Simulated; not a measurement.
## Calculated ⁵⁷Fe Mössbauer parameters for SiC with Fe replacing Si

Cell: a supercell of SiC (wurtzite type, P6_3mc) built from an entry of the Crystallography Open Database (COD), with the ions relaxed around the defect (PBE).

```yaml
crystal:
  lattice:
    - [6.15200, 0.00000, 0.00000]
    - [-4.61400, 7.99168, 0.00000]
    - [0.00000, 0.00000, 10.09600]
  atoms:
    - { symbol: Fe, position: [0.16707, 0.22339, 0.00441] }
    - { symbol: Si, position: [0.16664, 0.22220, 0.50148] }
    - { symbol: Si, position: [0.16708, 0.55441, 0.00167] }
    - { symbol: Si, position: [0.16638, 0.55570, 0.50243] }
    - { symbol: Si, position: [0.16866, 0.89086, 0.00176] }
    - { symbol: Si, position: [0.16690, 0.88868, 0.50256] }
    - { symbol: Si, position: [0.66620, 0.22175, 0.00192] }
    - { symbol: Si, position: [0.66658, 0.22207, 0.50271] }
    - { symbol: Si, position: [0.66602, 0.55595, 0.00139] }
    - { symbol: Si, position: [0.66752, 0.55598, 0.50237] }
    - { symbol: Si, position: [0.66580, 0.88900, 0.00140] }
    - { symbol: Si, position: [0.66586, 0.88831, 0.50261] }
    - { symbol: Si, position: [0.33284, 0.11146, 0.25286] }
    - { symbol: Si, position: [0.33391, 0.11098, 0.75272] }
    - { symbol: Si, position: [0.33284, 0.44358, 0.25261] }
    - { symbol: Si, position: [0.33415, 0.44540, 0.75271] }
    - { symbol: Si, position: [0.33305, 0.77751, 0.25157] }
    - { symbol: Si, position: [0.33257, 0.77726, 0.75362] }
    - { symbol: Si, position: [0.83422, 0.11127, 0.25271] }
    - { symbol: Si, position: [0.83220, 0.11060, 0.75273] }
    - { symbol: Si, position: [0.83296, 0.44394, 0.25137] }
    - { symbol: Si, position: [0.83334, 0.44426, 0.75276] }
    - { symbol: Si, position: [0.83359, 0.77802, 0.25147] }
    - { symbol: Si, position: [0.83357, 0.77761, 0.75301] }
    - { symbol: C, position: [0.16658, 0.22208, 0.20156] }
    - { symbol: C, position: [0.16662, 0.22231, 0.68943] }
    - { symbol: C, position: [0.16661, 0.55524, 0.19018] }
    - { symbol: C, position: [0.16570, 0.55569, 0.68946] }
    - { symbol: C, position: [0.16711, 0.88910, 0.19023] }
    - { symbol: C, position: [0.16615, 0.88821, 0.68966] }
    - { symbol: C, position: [0.66630, 0.22173, 0.19041] }
    - { symbol: C, position: [0.66742, 0.22312, 0.68924] }
    - { symbol: C, position: [0.66683, 0.55577, 0.18999] }
    - { symbol: C, position: [0.66812, 0.55579, 0.68946] }
    - { symbol: C, position: [0.66620, 0.88869, 0.19002] }
    - { symbol: C, position: [0.66573, 0.88760, 0.68982] }
    - { symbol: C, position: [0.33429, 0.11025, 0.44137] }
    - { symbol: C, position: [0.34011, 0.10648, 0.93656] }
    - { symbol: C, position: [0.33481, 0.44623, 0.44132] }
    - { symbol: C, position: [0.34339, 0.45698, 0.93593] }
    - { symbol: C, position: [0.33292, 0.77749, 0.43974] }
    - { symbol: C, position: [0.32985, 0.77582, 0.94104] }
    - { symbol: C, position: [0.83090, 0.11000, 0.44135] }
    - { symbol: C, position: [0.81811, 0.10510, 0.93658] }
    - { symbol: C, position: [0.83319, 0.44428, 0.43942] }
    - { symbol: C, position: [0.83329, 0.44451, 0.94024] }
    - { symbol: C, position: [0.83377, 0.77810, 0.43966] }
    - { symbol: C, position: [0.83607, 0.77925, 0.94043] }
```

Atom numbers follow the list; atoms alike are taken as one site, whose name carries the number of the first.

The numbers come from a DFT calculation (r2SCAN, plane waves and PAW, scalar-relativistic, collinear spin, 500 eV cutoff, Γ-centred 4×3×2 k-points, Fermi–Dirac smearing 0.01 eV, cell charge -1). Start moments as typed (μB): 5 on each Fe, none on the rest. The program fits them to the shells of the files, so those used differ somewhat.

Isomer shifts (against α-Fe) follow from the electron density at the nucleus, δ = α(ρ − ρ₀), with α = -0.330 mm s⁻¹ a₀³ and ρ₀ = 14889.24 a₀⁻³ from a line fitted to 9 measured compounds at this level of theory (rms miss 0.08 mm/s). ΔE_Q = ½eQV_zz(1 + η²/3)^½ with Q = 0.160 b for the 14.4 keV state. B_c is the Fermi-contact field along the atom's own moment; orbital and dipolar fields are not included.

**Question.** What would the ⁵⁷Fe spectrum's parameters be?

**Answer.** 

```tsv
site	atoms	first shell	ρ − ρ₀ (a₀⁻³)	δ (mm/s)	ΔE_Q (mm/s)	η	|m| (μB)	B_c (T)
Fe	1	4 C at 1.98–1.99 Å; also 1 C at 3.18 Å	0.56	-0.19	0.09	0.09	3.32	-9.5
```



The defect repeats with the cell of 48 atoms, so it feels its images: sites between two images don't show the values beside a lone defect, and zeros or small values of η there can come from the images' arrangement. A uniform background compensates the cell's charge. The program didn't check the stability of this electronic state in full, so a lower one may lie near. With these PAW files V_zz is typically within 2 to 3 % of all-electron values, but misses above 10 % occur on Fe. With a gap of 0.7 eV on this mesh, small gradients can still move by 0.1 × 10²¹ V/m² or more as the k-mesh gets denser. Shifts outside the range of the fitted compounds (-0.1 to 1.5 mm/s for Fe) are extrapolations. Semilocal functionals underestimate the core's spin polarisation, so contact fields of ionic iron come out too small in magnitude. On Fe B_c is a small difference of large parts, and can be wrong severalfold and even in sign.

The run behind this (48 atoms in its input) took 5.7 min on 4 threads of Arm Neoverse V2, with a peak memory of 4.1 GiB. Launch command: `dft run input.yaml --threads 4 --pin off --max-ram 8192MiB --backend cpu --events-out ev --progress --plain --runs-dir out`. The host was shared with other jobs. The program was a development build.
